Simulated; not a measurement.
# Al4Ga3: a bulk modulus from differences

The cell was found from a proposed guess, not taken from experiment.

Computed with DFT PBE, scalar-relativistic, plane waves, PAW. The final run on the 7-atom cell used 420 eV, a Γ-centred 12×12×12 mesh, 0.10 eV smearing and no spin polarisation.

```
Al Ga
1.0
     1.45651    0.84092   16.63572
    -1.45651    0.84092   16.63572
     0.00000   -1.68183   16.63572
Al Ga
4 3
Direct
  0.43102 0.43102 0.43102
  0.14365 0.14365 0.14365
  0.85635 0.85635 0.85635
  0.56898 0.56898 0.56898
  0.71698 0.71698 0.71698
  0.00000 0.00000 0.00000
  0.28302 0.28302 0.28302
```

The cell was set to several volumes, with shape and atoms relaxed at each where symmetry leaves them free. Pressure is positive in compression, and energies count from the lowest row. No row has a gap on its mesh.

```
row  V (Å³/atom)  P (GPa)  ΔE (meV/atom)
  1       15.369    10.55           60.5
  2       15.893     7.15           31.8
  3       16.417        ?              ?
  4       16.941     1.96            3.1
  5       17.465     0.00            0.0
  6       17.989    -1.62            2.8
  7       18.513    -2.86           10.1
  8       19.211    -4.15           25.5
```

Problem. Find B = −V·ΔP/ΔV from rows 4 and 6 and from rows 1 and 2, and from the two its slope B′ and its value B0 at zero pressure.

Solution. Rows 4 and 6 give −(16.941 + 17.989)/2 × (-1.62 − (1.96))/(17.989 − 16.941) = 59.7 GPa at a mean pressure of 0.17 GPa. Rows 1 and 2 give −(15.369 + 15.893)/2 × (7.15 − (10.55))/(15.893 − 15.369) = 101.4 GPa at a mean pressure of 8.85 GPa. So B′ = (101.4 − 59.7)/(8.85 − (0.17)) = 4.80 and B0 = 59.7 − 4.80 × (0.17) = 58.9 GPa. A third-order Birch–Murnaghan fit to all the energies gives B0 = 57.8 GPa and B′ = 5.7.

Problem. Estimate the pressure and energy of row 3.

Solution. From row 5, V0 = 17.465 × (1 + (0.00)/58.9) = 17.465 Å³/atom. Murnaghan's form P = (B0/B′)·[(V0/V)^B′ − 1] gives (58.9/4.80) × [(17.465/16.417)^4.80 − 1] = 4.24 GPa; the computed pressure is 4.32 GPa, so the estimate is off by -0.08 GPa. The work of compression from row 4, with the mean of the two pressures, gives ΔE = 3.1 + (4.24 + 1.96)/2 × (16.941 − 16.417)/160.2 × 1000 = 13.2 meV/atom (1 eV/Å³ = 160.2 GPa); the computed value is 13.2 meV/atom.

All volumes keep the k mesh of the relaxed cell. Symmetry constrained the relaxation, so the result can be a saddle point.

Wall times with 7 atoms in the input, where recorded: PBE cell relaxation (2 runs), 13 s to 2.4 min each; PBE fixed-volume relaxation (7 runs), 69 s to 2.5 min each. They ran on one thread of Intel Xeon 6975P-C (Granite Rapids). Launch command: `dft run input.yaml --threads 1 --pin off --max-ram 2560MiB --backend cpu --events-out ev --progress --plain --runs-dir out`. Each time covers all that its run computed. The hosts were shared with other jobs. The program was a development build.
